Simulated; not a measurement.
Two free-standing sheets computed with a plane-wave code: MgO (honeycomb monolayer, relaxed with r2SCAN, a = 3.273 Å); ZnO (honeycomb monolayer, relaxed with r2SCAN, a = 3.241 Å). Levels count from the vacuum; they are Kohn-Sham or hybrid levels of free sheets, without interface dipoles, strain from stacking or quasiparticle shifts. All cells are spin-unpolarised, without nuclear motion, and some may be hypothetical.

| level | MgO valence top (eV) | MgO conduction bottom (eV) | ZnO valence top (eV) | ZnO conduction bottom (eV) |
| --- | --- | --- | --- | --- |
| PBE | -5.56 | -2.12 | -5.06 | -3.40 |
| r2SCAN | -5.86 | -1.80 | -5.20 | -3.15 |
| HSE06 | -6.56 | -1.73 | -6.00 | -2.69 |
| PBE0 | -6.97 | -1.40 | -6.40 | -2.36 |

Task: Work out the band offsets of the pair with HSE06.

Result: Valence offset: -6.00 − (-6.56) = 0.56 eV, with ZnO on top. Conduction offset: |-1.73 − (-2.69)| = 0.96 eV, with ZnO lower.

Task: Which type of alignment is that, and where do carriers collect?

Result: Type I: both edges of ZnO lie inside the gap of MgO, so electrons and holes collect in ZnO. All levels in the table give this type.

Task: What is the lattice mismatch?

Result: (3.241 − 3.273)/3.273 = -1.0 %, small enough for a commensurate stack with little strain.

Task: Do the edges of MgO straddle the water redox levels at pH 0, −4.44 and −5.67 eV?

Result: The conduction bottom, -1.73 eV, lies 2.71 eV above H⁺/H₂, and the valence top, -6.56 eV, 0.89 eV below O₂/H₂O: yes, before overpotentials and solvation.

The meshes of the hybrids are coarse, so their gaps aren't converged to the digits shown.

Run times: 12 timed runs behind this (inputs of 2 atoms) took 2.8 to 71 s of wall time each (median 13 s), on 2 threads of AMD EPYC 7R13 (Zen 3), plus one NVIDIA H100 GPU for 8 of the runs. Of these: PBE band structure (2 runs), 2.8 to 3.8 s each on 2 threads; PBE0 single point (2 runs), 24 to 58 s each on one NVIDIA H100 GPU, with 2 threads. Each time covers all that its run computed. The hosts were shared, and the program was a development build.
